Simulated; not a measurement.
**Phonon dispersion of TaF$_{5}$**

Method: DFT PBE, scalar-relativistic, plane waves, PAW. Settings: 420 eV plane-wave cutoff, Γ-centred 4×4×6 mesh, fixed occupations. No spin polarisation. Phonons by linear response, acoustic sum rule imposed.

Relaxed structure:
```yaml
crystal:
  lattice:
    - [5.87139, 0.00000, 0.00000]
    - [0.00000, 5.87139, 0.00000]
    - [0.00000, 0.00000, 4.12183]
  atoms:
    - { symbol: Ta, position: [0.00000, 0.00000, 0.00000] }
    - { symbol: F, position: [0.84296, 0.27118, 0.91289] }
    - { symbol: F, position: [0.15704, 0.72882, 0.91289] }
    - { symbol: F, position: [0.27118, 0.15704, 0.08711] }
    - { symbol: F, position: [0.72882, 0.84296, 0.08711] }
    - { symbol: F, position: [0.00000, 0.00000, 0.50000] }
```

The structure comes from a generated guess, relaxed at this level; another structure or a mixture of phases may lie lower. Spin–orbit coupling is left out, which matters for heavy elements. The q mesh is coarse, so values between its points are rough. No dispersion correction is applied, so modes and constants that involve weak contacts between layers, chains or molecules come out too soft.

Force constants from linear response on a 1×1×2 q mesh.

Path: Γ–X–M–Γ–Z–R–A–Z | X–R | M–A. Only the points of the 1×1×2 mesh were computed; the rest is interpolation, which is rough on so few points. At q = (0.000, 0.000, -0.500) a computed mode is imaginary, 22i cm⁻¹, so the cell is unstable at this level. Distance along the path (Å⁻¹), then the branches (cm⁻¹, negative for imaginary; the LO field is included):
```
0.000  0 0 0 40 74 75 105 141 196 205 269 278 281 438 637 641 688 694
0.134  -37 -23 30 41 67 81 109 145 198 207 267 278 281 437 632 643 684 700
0.268  -52 -47 28 33 75 89 114 155 202 212 264 276 280 437 623 645 680 708
0.401  -65 -56 -9 32 88 93 116 163 206 218 259 275 280 436 615 646 678 714
0.535  -70 -59 -20 34 92 96 116 166 208 221 257 274 280 436 612 646 677 716
0.669  -77 -57 -34 41 91 98 125 167 209 222 255 274 280 436 611 649 678 712
0.803  -89 -55 -45 29 99 107 137 170 215 223 250 276 278 436 611 651 682 704
0.936  -97 -54 -51 -18 111 113 143 174 222 225 243 276 277 435 611 649 689 696
1.070  -100 -53 -53 -27 116 116 145 175 226 226 239 277 277 435 612 648 692 692
1.259  -94 -54 -48 -5 108 110 142 172 219 223 246 277 277 435 611 651 688 696
1.448  -75 -53 -27 40 87 94 131 162 209 216 257 277 279 436 613 661 677 702
1.638  -45 -36 21 48 72 77 116 148 200 208 266 278 280 437 623 657 677 700
1.827  0 0 0 40 74 75 105 141 196 205 269 278 281 438 637 641 688 694
1.922  5 5 32 40 73 73 141 195 195 226 269 279 279 529 641 641 650 694
2.113  14 14 42 63 63 88 139 188 188 232 268 284 284 539 639 639 647 699
2.303  18 18 43 44 44 121 142 181 181 244 267 291 291 554 636 636 642 704
2.494  -17 -17 34 34 44 126 152 177 177 254 266 295 295 564 634 634 640 707
2.656  -28 -22 25 38 48 127 154 177 178 255 266 295 295 563 630 634 645 707
2.790  -56 -38 -19 55 60 130 155 180 185 252 263 294 296 552 621 635 661 705
2.923  -76 -58 -19 60 82 133 156 184 196 248 258 293 296 537 615 636 676 701
3.057  -86 -68 -18 62 95 133 158 187 204 246 254 292 297 529 612 637 687 696
3.191  -88 -71 -26 64 98 135 159 188 205 245 253 292 297 527 609 640 690 693
3.325  -88 -82 -56 81 105 142 158 193 207 244 250 293 296 523 599 652 689 691
3.458  -94 -88 -77 101 112 150 157 201 208 242 245 293 294 517 592 664 687 688
3.592  -100 -88 -87 114 116 154 155 208 210 238 242 293 294 512 589 671 686 686
3.754  -99 -87 -87 114 114 154 155 208 209 239 243 294 294 513 589 670 685 688
3.943  -86 -77 -76 97 98 147 157 197 202 245 250 294 294 523 595 662 678 695
4.132  -60 -56 -54 68 74 136 156 186 190 250 260 294 295 542 608 650 665 702
4.321  -29 -28 17 39 51 128 154 178 179 254 266 295 295 561 626 637 647 706
4.416  -70 -59 -20 34 92 96 116 166 208 221 257 274 280 436 612 646 677 716
4.606  -70 -64 34 60 88 94 136 179 203 218 257 277 284 456 612 645 680 710
4.797  -74 -69 33 75 95 108 147 195 211 211 256 284 290 493 611 641 685 700
4.987  -84 -69 18 64 96 129 155 189 207 235 254 290 295 519 611 638 691 693
5.178  -88 -69 -18 62 97 133 159 187 205 245 254 292 297 527 611 637 690 693
5.273  -100 -55 -55 19 116 116 149 177 225 225 239 278 278 439 610 649 692 692
5.464  -100 -66 -66 89 116 116 158 196 219 219 238 283 283 464 602 656 690 690
5.654  -101 -79 -79 116 116 130 159 213 213 222 238 289 289 493 594 665 688 688
5.845  -101 -87 -87 116 116 150 157 210 210 236 240 293 293 510 589 671 686 686
```

Time and hardware: the PBE phonon run behind this took 2.5 min of wall time on 4 threads of Intel Xeon Platinum 8259CL (Skylake/Cascade Lake), with a peak memory of 1.2 GiB. Command: `dft run input.yaml --threads 4 --pin off --max-ram 8192MiB --backend cpu --events-out ev --progress --plain --runs-dir out`. The host was shared, and the program was a development build.
